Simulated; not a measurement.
**Cr started on a Be site in zincblende BeSe, 64 atoms, charge 0**

All numbers below come from DFT, PBEsol, PAW, plane waves.

Command:

```sh
dft run in.yaml --threads 8 --pin off --max-ram 118750MiB --runs-dir r --events-out ev --progress --plain --backend cuda --devices 0, --max-vram 170GiB
```

The input less its lattice and atoms (starting moments on atoms near the defect: 4 μB in all):

```yaml
crystal:
  symmetry: { detect: false }
kpoints:
  mp_grid: { grid: [1, 1, 1], shift: [0.25, 0.25, 0.25] }
hamiltonian:
  xc: pbesol
magnetization:
  spin_polarized: true
scf:
  occupations: { method: fermi_dirac, width: 0.01 }
relax:
  f_tol: 0.03
  max_steps: 80
  escape_saddle: false
  adjacent_minimum: "off"
output:
  forces: true
  eigenvalues: true
  populations: true
```

Start:

```xyz
64
Lattice="10.2576 0.0000 0.0000 0.0000 10.2576 0.0000 0.0000 0.0000 10.2576" Properties=species:S:1:pos:R:3 pbc="T T T"
Be   10.2417    0.0197   10.2137
Be   10.2560    0.0044    5.1488
Be    0.0255    5.1056   10.2259
Be   10.2571    5.0969    5.1700
Be    5.1406   10.2575   10.2476
Be    5.1109    0.0023    5.1425
Be    5.1127    5.0910    0.0262
Be    2.5353    2.5428   10.2186
Be    2.5393    2.5776    5.1442
Be    2.5480    7.7053    0.0030
Be    2.5447    7.6786    5.1239
Be    7.6954    2.5442   10.2471
Be    7.6963    2.5755    5.1125
Be    7.7151    7.6809   10.2401
Be    7.7183    7.6631    5.1043
Be    2.5591   10.2464    2.5959
Be    2.5579   10.2549    7.6820
Be    2.5432    5.1467    2.5761
Be    2.5628    5.1299    7.7131
Be    7.6791   10.2372    2.5682
Be    7.6642    0.0129    7.7211
Be    7.6627    5.1324    2.5970
Be    7.6974    5.1345    7.7035
Be   10.2412    2.5530    2.5556
Be   10.2475    2.5547    7.6929
Be   10.2311    7.6969    2.5992
Be   10.2163    7.6904    7.6933
Be    5.1019    2.5614    2.5815
Be    5.1222    2.5323    7.6879
Be    5.1441    7.6857    2.5675
Be    5.1229    7.6770    7.7151
Cr    5.1343    5.1346    5.1454
Se    1.2919    1.2753    1.2916
Se    1.3119    1.2828    6.4021
Se    1.2877    6.4162    1.2690
Se    1.2530    6.4270    6.4019
Se    6.4103    1.2913    1.2899
Se    6.4236    1.2608    6.3905
Se    6.4140    6.4419    1.3036
Se    6.4156    6.4248    6.3886
Se    3.8135    3.8453    1.2264
Se    3.8121    3.8367    6.3764
Se    3.8447    8.9749    1.2838
Se    3.8452    8.9666    6.4303
Se    8.9852    3.8569    1.2941
Se    8.9723    3.8579    6.4104
Se    8.9747    8.9631    1.2747
Se    8.9976    8.9752    6.3864
Se    3.8662    1.2507    3.8807
Se    3.8385    1.2922    8.9190
Se    3.8327    6.4592    3.8320
Se    3.8200    6.3908    9.0021
Se    8.9638    1.2753    3.8414
Se    8.9691    1.3021    8.9694
Se    8.9653    6.4149    3.8291
Se    8.9353    6.4184    8.9950
Se    1.2575    3.8095    3.8314
Se    1.2398    3.8619    8.9920
Se    1.2898    9.0364    3.8740
Se    1.2973    8.9297    8.9892
Se    6.4485    3.8299    3.8398
Se    6.4240    3.8286    9.0261
Se    6.3789    8.9625    3.8913
Se    6.4174    8.9620    8.9864
```

Steps:

```tsv
step	energy less the first (eV)	largest force component (eV/Å)
start	0.000	1.899
1	-1.032	0.458
2	-1.041	0.594
3	-1.141	0.117
4	-1.144	0.044
5	-1.145	0.048
6	-1.145	0.005
```

A structure on the way, about -1.03 eV from the start:

```xyz
64
Lattice="10.2576 0.0000 0.0000 0.0000 10.2576 0.0000 0.0000 0.0000 10.2576" Properties=species:S:1:pos:R:3 pbc="T T T"
Be   10.2470    0.0034    0.0048
Be   10.2537   10.2345    5.1314
Be    0.0150    5.1104   10.2510
Be   10.2545    5.1114    5.1526
Be    5.1244   10.2402    0.0069
Be    5.1210    0.0062    5.1080
Be    5.1089    5.0991    0.0097
Be    2.5659    2.5784    0.0268
Be    2.4867    2.5001    5.1376
Be    2.5421    7.6953   10.2389
Be    2.5076    7.7321    5.1372
Be    7.6747    2.5665   10.2262
Be    7.7389    2.5143    5.1190
Be    7.6954    7.6684    0.0032
Be    7.7466    7.7392    5.1167
Be    2.5454   10.2425    2.5627
Be    2.5586    0.0020    7.6926
Be    2.5096    5.1348    2.5434
Be    2.5447    5.1414    7.7285
Be    7.6909   10.2546    2.5531
Be    7.6685    0.0112    7.6997
Be    7.7153    5.1213    2.5604
Be    7.7399    5.1345    7.7167
Be    0.0004    2.5667    2.5528
Be   10.2337    2.5570    7.7162
Be   10.2158    7.6883    2.5539
Be    0.0015    7.6997    7.6910
Be    5.1435    2.5062    2.5453
Be    5.0972    2.5207    7.7116
Be    5.1212    7.6922    2.5556
Be    5.1273    7.7481    7.7080
Cr    5.1452    5.1311    5.1637
Se    1.2876    1.2869    1.2812
Se    1.2344    1.2551    6.4458
Se    1.2621    6.4300    1.2706
Se    1.2753    6.4056    6.4101
Se    6.4273    1.2591    1.2483
Se    6.3993    1.2831    6.4089
Se    6.3957    6.3961    1.3021
Se    6.5143    6.5226    6.4865
Se    3.8635    3.8460    1.3162
Se    3.7158    3.7577    6.4389
Se    3.8249    8.9674    1.2727
Se    3.8404    8.9976    6.4094
Se    8.9828    3.8304    1.2646
Se    8.9799    3.8389    6.4127
Se    8.9551    8.9751    1.2740
Se    8.9998    9.0022    6.4408
Se    3.8416    1.2719    3.8396
Se    3.8207    1.2786    8.9958
Se    3.7273    6.4848    3.8074
Se    3.8638    6.4198    8.9661
Se    9.0067    1.2561    3.8262
Se    8.9682    1.2706    8.9868
Se    8.9762    6.4180    3.8543
Se    8.9899    6.4281    8.9934
Se    1.2716    3.8354    3.8537
Se    1.2654    3.8411    8.9981
Se    1.2517    8.9888    3.8185
Se    1.2791    8.9864    8.9833
Se    6.5087    3.7417    3.7831
Se    6.4001    3.8535    8.9577
Se    6.4094    8.9786    3.8374
Se    6.4270    8.9882    8.9997
```

End:

```xyz
64
Lattice="10.2576 0.0000 0.0000 0.0000 10.2576 0.0000 0.0000 0.0000 10.2576" Properties=species:S:1:pos:R:3 pbc="T T T"
Be   10.2490   10.2520    0.0005
Be   10.2529   10.2557    5.1337
Be   10.2515    5.1275   10.2571
Be   10.2478    5.1219    5.1300
Be    5.1239   10.2546   10.2566
Be    5.1187   10.2511    5.1308
Be    5.1190    5.1224    0.0011
Be    2.5624    2.5655    0.0067
Be    2.5123    2.5154    5.1059
Be    2.5563    7.6819   10.2490
Be    2.5019    7.7443    5.1408
Be    7.6789    2.5587   10.2486
Be    7.7415    2.5053    5.1401
Be    7.6802    7.6843    0.0137
Be    7.7302    7.7332    5.1354
Be    2.5511   10.2508    2.5583
Be    2.5563   10.2554    7.6964
Be    2.5185    5.1236    2.5406
Be    2.5380    5.1295    7.6981
Be    7.6835   10.2474    2.5617
Be    7.6876   10.2518    7.7026
Be    7.7080    5.1142    2.5559
Be    7.7216    5.1326    7.7176
Be   10.2472    2.5534    2.5580
Be   10.2526    2.5598    7.6959
Be   10.2453    7.6869    2.5620
Be   10.2481    7.6909    7.7030
Be    5.1212    2.5215    2.5399
Be    5.1259    2.5432    7.6973
Be    5.1105    7.7098    2.5574
Be    5.1291    7.7242    7.7175
Cr    5.1482    5.1492    5.1079
Se    1.2796    1.2824    1.2800
Se    1.2634    1.2664    6.4193
Se    1.2606    6.4118    1.2666
Se    1.2676    6.4149    6.4170
Se    6.4087    1.2628    1.2660
Se    6.4113    1.2717    6.4165
Se    6.3978    6.4010    1.3026
Se    6.5382    6.5414    6.5288
Se    3.8463    3.8492    1.2965
Se    3.7407    3.7461    6.4492
Se    3.8360    8.9810    1.2698
Se    3.8395    8.9807    6.4190
Se    8.9784    3.8390    1.2689
Se    8.9776    3.8428    6.4187
Se    8.9690    8.9717    1.2860
Se    8.9965    9.0000    6.4250
Se    3.8390    1.2685    3.8437
Se    3.8403    1.2785    8.9880
Se    3.6871    6.5203    3.7767
Se    3.8481    6.4069    8.9700
Se    8.9961    1.2520    3.8436
Se    8.9726    1.2828    8.9801
Se    8.9714    6.4093    3.8535
Se    8.9866    6.4132    9.0043
Se    1.2648    3.8415    3.8435
Se    1.2751    3.8435    8.9884
Se    1.2497    8.9991    3.8436
Se    1.2797    8.9754    8.9805
Se    6.5192    3.6899    3.7738
Se    6.4037    3.8515    8.9699
Se    6.4061    8.9741    3.8537
Se    6.4098    8.9898    9.0037
```

The run converged.

Time: 8.7 s of wall time on one NVIDIA GB200 with 8 processor threads, on a host shared with other runs; peak host memory 2 GiB.

**Question.** How much energy did the relaxation gain, and which atom moved most?

**Answer.** 1.15 eV in 6 steps, from a start with small random displacements; atom 40 (Se) moved 0.22 Å, the median atom 0.04 Å (drift of the whole cell removed).

The moment started at 4 μB and ended at 4.0 μB; no other spin state is shown. The one k point has no symmetry partners, which can distort the end along one axis.
